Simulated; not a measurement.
# MnAs: relaxation

Input:

```yaml
crystal:
  lattice:
    - [5.26650286, 2.63325143, 2.63325143]
    - [2.63325143, 5.26650286, 2.63325143]
    - [2.63325143, 2.63325143, 5.26650286]
  atoms:
    - { symbol: Mn, position: [0.0, 0.0, 0.0], spin: 4.0 }
    - { symbol: Mn, position: [0.5, 0.5, 0.5], spin: 4.0 }
    - { symbol: As, position: [0.25, 0.25, 0.25] }
    - { symbol: As, position: [0.75, 0.75, 0.75] }
kpoints:
  mp_grid: { grid: [6, 6, 6], shift: [0, 0, 0] }
magnetization:
  spin_polarized: true
scf:
  occupations: { method: fermi_dirac, width: 0.0135 }
  lower_state_search: "off"
hamiltonian:
  pseudopotentials: { kind: paw }
  xc: pbe
  hubbard:
    projectors: all-electron-ortho-atomic
    sites: [{ species: Mn, l: d, u_eff: 5.39 }]
basis:
  ecutwfc: 420
  fft_grid_basis: typed
relax:
  max_steps: 40
  cell: { p_target: 0.0 }
  f_tol: 0.03
output:
  forces: true
  stress: true
  eigenvalues: true
  bader: true
  populations: true
  elf: true
  write_potential: true
  volumetric_format: npy
  dos:
    e_range: [-12, 8]
    de: 0.05
    projected: { site_lists: { As: [As], Mn: [Mn] } }
checkpoint:
  read: saved_state
```

The command:

```bash
dft run input.yaml --threads 2 --pin off --max-ram 4096MiB --backend cpu --events-out ev --progress --plain --runs-dir out
```

Origin of the cell: a known structure type with other elements, at an estimated volume, so it need not be a known compound.

The saved state is a converged single point of the same cell, with its larger moments on Mn1 up, Mn2 up, As3 down, As4 down.

Steps («new basis» is an SCF on plane waves selected anew at the same cell):

```tsv
step	ΔF (meV/atom)	max force component (eV/Å)	P (GPa)	volume (Å³)	SCF iterations	step was
1	0.0	0.000	7.94	73.04	6	accepted
2	-43.9	0.000	-0.04	80.98	7	accepted
3	-43.9	0.000	-0.01	80.93	4	accepted
4	-43.8	0.000	0.21	80.65	8	rejected
5	-43.9	0.000	0.01	80.90	9	accepted
6	-43.9	0.000	0.03	80.88	8	accepted
7	-44.5	0.000	0.04	80.88	7	new basis
8	-44.5	0.000	0.00	80.93	5	accepted
9	-44.5	0.000	0.00	80.93	5	new basis
```

Step 1, with forces in eV/Å:

```xyz
4
Lattice="5.267 2.633 2.633 2.633 5.267 2.633 2.633 2.633 5.267" Properties=species:S:1:pos:R:3:forces:R:3 pbc="T T T" step=1
Mn    0.000    0.000    0.000    0.000    0.000    0.000
Mn    5.267    5.267    5.267    0.000    0.000    0.000
As    2.633    2.633    2.633    0.000    0.000    0.000
As    7.900    7.900    7.900    0.000    0.000    0.000
```

Step 9, with forces in eV/Å:

```xyz
4
Lattice="5.446 2.720 2.720 2.720 5.446 2.720 2.720 2.720 5.446" Properties=species:S:1:pos:R:3:forces:R:3 pbc="T T T" step=9
Mn    0.000    0.000    0.000    0.000    0.000    0.000
Mn    5.443    5.443    5.443    0.000    0.000    0.000
As    2.721    2.721    2.721    0.000    0.000    0.000
As    8.164    8.164    8.164    0.000    0.000    0.000
```

- Free energy lowered by: 44.5 meV/atom
- Volume change: 10.81 %
- Final pressure: 0.00 GPa
- Relaxation steps listed: 9
- Gap on the mesh: none (metal)
- Site moments at the end (small spheres, which read low): Mn1 +4.4, Mn2 +4.4, As3 -0.4, As4 -0.4 μB
- Total moment: 8.09 μB

Caveats: the k mesh is coarse if the cell is a metal; the magnetic state was chosen at the start cell and may not be the lowest after relaxing; the relaxation held the start's symmetry, so the end may be a saddle point.

It ran for 75 s on 2 threads of Arm Neoverse V1, with other jobs on the host, peak memory 0.61 GiB, from a saved density.
